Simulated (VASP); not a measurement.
# A vacancy on the Mg site in Mg (Magnesium)

Wanted: what a vacancy on the Mg site costs in Mg (Magnesium) and how the lattice relaxes round it. The start is a cell from a database of measured crystal structures.

Main program and level: VASP 6.6.1; PBE; plane waves and PAW (Mg).

## Step 1: The host crystal

The structure is hexagonal, space group P6_3/mmc (No. 194). Conventional cell: a = 3.209 Å, b = 3.209 Å, c = 5.210 Å, α = 90.00°, β = 90.00°, γ = 120.00°. Nearest to Mg lie 12 Mg at 3.20 to 3.21 Å.

Structure file:

```xyz
2
Lattice="3.2093 0.0000 0.0000 -1.6046 2.7793 0.0000 0.0000 0.0000 5.2103" Properties=species:S:1:pos:R:3 pbc="T T T"
Mg    1.6047    0.9264    3.9077
Mg    0.0000    1.8529    1.3026
```

## Step 2: The host at zero pressure

The later steps need the crystal at this functional's own lattice; a raised cutoff keeps the stress reliable while the cell changes.

INCAR

```
SYSTEM = Mg
PREC = Accurate
ENCUT = 350
EDIFF = 1E-06
NELM = 120
ISMEAR = 1
SIGMA = 0.15
LREAL = .FALSE.
ALGO = Normal
GGA = PE
NBANDS = 8
LORBIT = 11
LWAVE = .FALSE.
LCHARG = .FALSE.
KPAR = 4
LASPH = .TRUE.
IBRION = 2
NSW = 40
ISIF = 3
EDIFFG = -0.02
POTIM = 0.4
```

POSCAR

```
Mg
1.0
    3.2093000000      0.0000000000      0.0000000000
   -1.6046500000      2.7793353284      0.0000000000
    0.0000000000      0.0000000000      5.2103000000
Mg
2
Direct
    0.6666666667      0.3333333333      0.7500000000
    0.3333333333      0.6666666667      0.2500000000
```

KPOINTS

```
Automatic mesh
0
Gamma
12 12 7
0 0 0
```

The projector-augmented-wave data sets are Mg (PBE family, release 64).

Command:

```
> mpirun -np 4 vasp_std
```

The log of the run:

```text
[banner, memory and clock lines left out]
running    4 mpi-ranks, on    1 nodes
 distrk:  each k-point on    1 cores,    4 groups
 distr:  one band on    1 cores,    1 groups

 POSCAR found type information on POSCAR Mg
 POSCAR found :  1 types and       2 ions
 LDA part: xc-table for (Slater+PW92), standard interpolation
 POSCAR, INCAR and KPOINTS ok, starting setup
 FFT: planning ... GRIDC
 FFT: planning ... GRID_SOFT
 FFT: planning ... GRID
 WAVECAR not read
 entering main loop
       N       E                     dE             d eps       ncg     rms          rms(c)
DAV:   1    -0.139655373490E+01   -0.13966E+01   -0.10858E+03  1216   0.261E+02
DAV:   2    -0.301526257756E+01   -0.16187E+01   -0.15697E+01  1616   0.171E+01
DAV:   3    -0.302420438221E+01   -0.89418E-02   -0.89370E-02  1608   0.167E+00
DAV:   4    -0.302422904311E+01   -0.24661E-04   -0.24660E-04  1760   0.755E-02
DAV:   5    -0.302422907842E+01   -0.35317E-07   -0.35765E-07  1584   0.229E-03    0.967E-01
DAV:   6    -0.301835017860E+01    0.58789E-02   -0.62270E-04  1552   0.201E-01    0.620E-01
DAV:   7    -0.301086542459E+01    0.74848E-02   -0.24791E-03  1256   0.355E-01    0.345E-02
DAV:   8    -0.301087863713E+01   -0.13213E-04   -0.15924E-05  1960   0.249E-02    0.772E-03
DAV:   9    -0.301087706268E+01    0.15745E-05   -0.12777E-06  1376   0.582E-03    0.625E-04
DAV:  10    -0.301087685226E+01    0.21041E-06   -0.47959E-09   968   0.459E-04
   1 F= -.30108769E+01 E0= -.30106943E+01  d E =-.301088E+01
 curvature:   0.00 expect dE= 0.000E+00 dE for cont linesearch  0.000E+00
 trial: gam= 0.00000 g(F)=  0.398E-49 g(S)=  0.268E-02 ort = 0.000E+00 (trialstep = 0.100E+01)
 search vector abs. value=  0.268E-02
 bond charge predicted
       N       E                     dE             d eps       ncg     rms          rms(c)
DAV:   1    -0.301291655552E+01   -0.20395E-02   -0.53540E-03  1624   0.334E-01    0.247E-02
DAV:   2    -0.301291031662E+01    0.62389E-05   -0.20799E-05  1344   0.257E-02    0.158E-02
DAV:   3    -0.301290568766E+01    0.46290E-05   -0.20795E-06  1632   0.740E-03    0.624E-04
DAV:   4    -0.301290556522E+01    0.12243E-06   -0.19877E-08   824   0.874E-04
   2 F= -.30129056E+01 E0= -.30128823E+01  d E =-.202871E-02
[...]
3 F= -.30135777E+01 E0= -.30137518E+01  d E =-.270086E-02
[...]
4 F= -.30135789E+01 E0= -.30137615E+01  d E =-.270201E-02
[...]
5 F= -.30137758E+01 E0= -.30140631E+01  d E =-.196969E-03
 trial-energy change:   -0.000197  1 .order   -0.000198   -0.000250   -0.000146
 step:   2.8855(harm=  2.8855)  dis= 0.00000  next Energy=    -3.013880 (dE=-0.301E-03)
 bond charge predicted
       N       E                     dE             d eps       ncg     rms          rms(c)
DAV:   1    -0.301387810585E+01   -0.10146E-03   -0.11623E-03  1592   0.140E-01    0.123E-02
DAV:   2    -0.301387646312E+01    0.16427E-05   -0.57811E-06  1312   0.146E-02    0.777E-03
DAV:   3    -0.301387484259E+01    0.16205E-05   -0.14267E-06  1400   0.438E-03    0.191E-04
DAV:   4    -0.301387484974E+01   -0.71536E-08   -0.21495E-08   672   0.923E-04
   6 F= -.30138748E+01 E0= -.30142793E+01  d E =-.295989E-03
 curvature:  -1.56 expect dE=-0.227E-06 dE for cont linesearch -0.244E-08
 trial: gam=-0.00909 g(F)=  0.311E-48 g(S)=  0.146E-06 ort = 0.594E-06 (trialstep = 0.153E+01)
 search vector abs. value=  0.154E-06
 reached required accuracy - stopping structural energy minimisation
```

Wall time 7.6 s (4 MPI ranks of Intel Xeon 6975P-C (Granite Rapids), shared host); peak memory 0.51 GiB.

Lines that name or quote the potential files are left out of all logs, and their timing lines are given in words.

OUTCAR, selected parts (step 2):

```text
ion  position               nearest neighbor table
   1  0.667  0.333  0.750-   2 3.20   2 3.20   2 3.20   2 3.20   2 3.20   2 3.20
   2  0.333  0.667  0.250-   1 3.20   1 3.20   1 3.20   1 3.20   1 3.20   1 3.20

  LATTYP: Found a hexagonal cell.
 ALAT       =     3.2093000000
 C/A-ratio  =     1.6235004518

 Subroutine GETGRP returns: Found 24 space group operations
 (whereof 12 operations were pure point group operations)

The static configuration has the point symmetry D_3d.
 The point group associated with its full space group is D_6h.

 Found     76 irreducible k-points:

   k-points           NKPTS =     76   k-points in BZ     NKDIM =     76   number of bands    NBANDS=      8

   dimension x,y,z NGX =    20 NGY =   20 NGZ =   32
   dimension x,y,z NGXF=    40 NGYF=   40 NGZF=   64

   ENCUT  =  350.0 eV  25.72 Ry    5.07 a.u.   4.90  4.90  7.95*2*pi/ulx,y,z

   NELECT =       4.0000    total number of electrons

 k-points in reciprocal lattice and weights: Automatic mesh
   0.00000000  0.00000000  0.00000000       0.001
   0.08333333  0.00000000  0.00000000       0.006
   0.16666667  0.00000000  0.00000000       0.006
   0.25000000  0.00000000  0.00000000       0.006
   0.33333333  0.00000000  0.00000000       0.006
   0.41666667  0.00000000  0.00000000       0.006
   0.50000000  0.00000000  0.00000000       0.003
   0.08333333  0.08333333  0.00000000       0.006
   0.16666667  0.08333333  0.00000000       0.012
[...]
0.33333333  0.25000000  0.42857143       0.024
   0.33333333  0.33333333  0.42857143       0.004

 average (electrostatic) potential at core
       1 -39.1937       2 -39.1937

 E-fermi :   2.5852

 k-point     1 :       0.0000    0.0000    0.0000
  band No.  band energies     occupation
      1      -4.2932      2.00000
      2       1.0564      2.00000
      3       1.5770      2.00000
      4      13.4526      0.00000
      5      13.4526      0.00000
      6      13.5361      0.00000
      7      13.5361      0.00000
      8      14.5876      0.00000

 k-point     2 :       0.0833    0.0000    0.0000
  band No.  band energies     occupation
      1      -4.1576      2.00000
      2       1.1801      2.00000
      3       1.7085      2.00000
      4      11.1906      0.00000
      5      12.2422      0.00000
      6      13.0860      0.00000
      7      14.9403      0.00000
      8      15.5769      0.00000

 k-point     3 :       0.1667    0.0000    0.0000
  band No.  band energies     occupation
      1      -3.7518      2.00000
      2       1.5513      2.00000
      3       2.0974      2.00004
      4       8.6850      0.00000
      5      11.2166      0.00000
      6      11.8876      0.00000
      7      13.4794      0.00000
      8      14.5248      0.00000

  Total        0.0013107      0.0013107      0.0020285      0.0000000     -0.0000000      0.0000000
  in kB        0.0459734      0.0459734      0.0711521      0.0000000     -0.0000000      0.0000000
  external PRESSURE =       0.0543663 kB  Pullay stress =       0.0000000 kB

  energy-cutoff  :      350.00
  volume of cell :       45.68
      direct lattice vectors                 reciprocal lattice vectors
     3.208753605  0.000000000 -0.000000000     0.311647488  0.179929761 -0.000000000
    -1.604376803  2.778862137 -0.000000000    -0.000000000  0.359859522  0.000000000
     0.000000000 -0.000000000  5.122720071    -0.000000000  0.000000000  0.195208793

 POSITION                                       TOTAL-FORCE (eV/Angst)
 -----------------------------------------------------------------------------------
      1.60438      0.92629      3.84204        -0.000000      0.000000      0.000000
     -0.00000      1.85257      1.28068         0.000000     -0.000000      0.000000
 -----------------------------------------------------------------------------------
    total drift:                                0.000000     -0.000000      0.000000

  FREE ENERGIE OF THE ION-ELECTRON SYSTEM (eV)
  ---------------------------------------------------
  free  energy   TOTEN  =        -3.0138748497 eV

  energy  without entropy=       -3.0150883446  energy(sigma->0) =       -3.01427935

 reached required accuracy - stopping structural energy minimisation

 total charge
# of ion       s       p       d       tot
------------------------------------------
    1        0.208   0.128   0.012   0.347
    2        0.208   0.128   0.012   0.347
--------------------------------------------------
tot          0.416   0.256   0.023   0.694

[... 3 further parts left out ...]
```

CONTCAR:

```
Mg
   1.00000000000000
     3.2087536053602079    0.0000000000000000   -0.0000000000000000
    -1.6043768026801040    2.7788621367614281   -0.0000000000000000
     0.0000000000000000   -0.0000000000000000    5.1227200709183665
  Mg
     2
Direct
     0.6666666667000030    0.3333333332999970    0.7500000000000000
     0.3333333332999970    0.6666666667000030    0.2500000000000000
```

The run keeps the 24 symmetry operations of its start, so it cannot find a distortion of lower symmetry.

The steps of the relaxation:

```tsv
step	energy less that of the first step (eV)	largest force (eV/Å)	pressure (GPa)	volume (Å³)
1	0.0000	0.0000	-0.62	46.47
2	-0.0020	0.0000	-0.26	45.99
3	-0.0027	0.0000	0.10	45.55
4	-0.0027	0.0000	0.12	45.53
5	-0.0029	0.0000	0.07	45.59
6	-0.0030	0.0000	0.01	45.68
```

```tsv
conventional cell, symmetrised	before	after	change
a (Å)	3.209	3.209	-0.0 %
b (Å)	3.209	3.209	-0.0 %
c (Å)	5.210	5.123	-1.7 %
volume (Å³/atom)	23.24	22.84	-1.7 %
```

The relaxed structure:

```xyz
2
Lattice="3.2088 0.0000 0.0000 -1.6044 2.7789 0.0000 0.0000 0.0000 5.1227" Properties=species:S:1:pos:R:3 pbc="T T T"
Mg    1.6044    0.9263    3.8420
Mg    0.0000    1.8526    1.2807
```

This step gave:

```yaml
electronic_cycles: 26
electrons: 4
free_energy_toten: -3.014 eV
energy_at_zero_smearing: -3.014 eV
fermi_energy: 2.585 eV
labelled_metallic_from_the_levels_on_this_mesh: yes
```

The run ended after 6 ionic steps, 0.003 eV below its first step, once forces and stress met EDIFFG = -0.02.

[end of part 1 of 4]

[Lines on the potential files, build, host, timing and source positions are cut from VASP's logs without a mark.]

[Logs are printed without paths, hosts, clocks, repeated set-up lines and the standing remarks that a program may print on its own settings, such as how far it seeks lower states.]

[Hosts, paths, dates, database ids (printed as entryN), source tags and the programs' standing remarks are cut or masked in the printed files.]

[In band tables of VASP the shares of atoms and orbitals are scaled to a sum of 1 inside the atoms' spheres.]

[Runs that stopped without an error message from VASP are left out.]
